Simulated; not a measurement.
Method: PBE, scalar-relativistic; no spin polarisation; PAW, 420 eV, Γ-centred 10×10×10 mesh, 0.05 eV Gaussian smearing; PAW files: the program's generated set soft_2.

The calculation on XO, where X is one element, gave:

- Space group: P-6m2 (No. 187)
- Conventional cell: a = 3.759 Å, b = 3.759 Å, c = 3.416 Å, α = 90.00°, β = 90.00°, γ = 120.00°
- Volume: 20.90 Å³/atom
- Band gap: 2.18 eV
- Smallest direct gap: 2.23 eV
- Bader charges: X 1.42; O -1.42 e
- Formation energy from the elements (0 K, uncorrected): -2.39 eV/atom
- Bulk modulus (Birch–Murnaghan): 66 GPa
- Pressure derivative B0′: 4.4
- Shear modulus (Hill): 14.3 GPa
- Young's modulus: 40 GPa
- Poisson's ratio: 0.40
- Elastically stable: barely (least eigenvalue 0.2 GPa), so the shear moduli are uncertain

Sites: X on 1a, O on 1f.

Task: Which element is X?
A. Ba
B. La
C. Ce
D. Cs

Result: A. X is Ba, so the compound is BaO.

This is a trial structure: the heavier alkaline earths' oxides and chalcogenides take the rock-salt structure.

Kohn–Sham gaps of semilocal functionals lie under measured ones, often by a third or more. Scalar-relativistic only: spin–orbit splittings of the heavy atoms' levels are missing.

Wall-clock times with 2 atoms in the input, where recorded: PBE fixed-volume relaxation (7 runs), 8.7 to 10 s each; PBE single point, 13 s; PBE elastic-constant run, 57 s. They ran on 2 threads of Arm Neoverse V2. Each time covers all that its run computed. The hosts were shared with other jobs. The program was a development build.
